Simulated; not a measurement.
The calculation used an electronic-structure code, DFT PBE, scalar-relativistic, plane waves, PAW. All cells share a 420 eV cutoff and Γ-centred k meshes spaced at most about 0.3 Å⁻¹ (2π included). Spin is collinear.

Each guess is relaxed in cell and atoms at zero pressure, on a coarse mesh first where it starts far from rest and then on a converged one. The steps can't lower the symmetry of the start, but it can rise. Energies are static (0 K, no zero-point motion).

Two unrelaxed guesses for CuPdC₄N₄:

Guess 1. (collinear spin from parallel moments)

```
CELL_PARAMETERS angstrom
5.90860 0.00000 0.00000
0.00000 5.90860 0.00000
0.00000 0.00000 5.90860
ATOMIC_POSITIONS crystal
Cu 0.00000 0.00000 0.00000
Pd 0.50000 0.50000 0.50000
C 0.18732 0.18732 0.18732
C 0.18732 0.81268 0.81268
C 0.81268 0.18732 0.81268
C 0.81268 0.81268 0.18732
N 0.30164 0.30164 0.30164
N 0.30164 0.69836 0.69836
N 0.69836 0.30164 0.69836
N 0.69836 0.69836 0.30164
```

Guess 2. (collinear spin from parallel moments)

```
CELL_PARAMETERS angstrom
5.90687 0.00000 0.00000
0.00000 5.90687 0.00000
0.00000 0.00000 5.90687
ATOMIC_POSITIONS crystal
Cu 0.50000 0.50000 0.50000
Pd 0.00000 0.00000 0.00000
C 0.18942 0.18942 0.18942
C 0.18942 0.81058 0.81058
C 0.81058 0.18942 0.81058
C 0.81058 0.81058 0.18942
N 0.30378 0.30378 0.30378
N 0.30378 0.69622 0.69622
N 0.69622 0.30378 0.69622
N 0.69622 0.69622 0.30378
```

Task: Do they relax into the same structure? If not, which is lower?

Result: No. Guess 2 ends lower, by 74 meV/atom. Guess 1: P-43m at 20.6 Å³/atom → P-43m at 21.3 Å³/atom; Guess 2: P-43m at 20.6 Å³/atom → P-43m at 21.0 Å³/atom. The shortest distance is 1.17 Å (C–N) in the end of guess 1 and 1.17 Å (C–N) in the end of guess 2. End of guess 1. Conventional cell: a = 5.968 Å. Cu is surrounded by 4 C at 1.94 Å; Pd has 4 N at 2.06 Å; around C lie 1 N at 1.17 Å and 1 Cu at 1.94 Å; around N lie 1 C at 1.17 Å and 1 Pd at 2.06 Å. End of guess 2. Conventional cell: a = 5.940 Å. Around Cu lie 4 N at 1.94 Å; around Pd lie 4 C at 2.04 Å; around C lie 1 N at 1.17 Å and 1 Pd at 2.04 Å; N has 1 C at 1.17 Å and 1 Cu at 1.94 Å.

Ends held by symmetry can be saddle points. Even the lowest of the cells shown lies +0.72 eV/atom against the elements. The magnetic state reached may not be the lowest. Some structure types and database cells were kept out of the candidates from the start, so a known form may be missing.
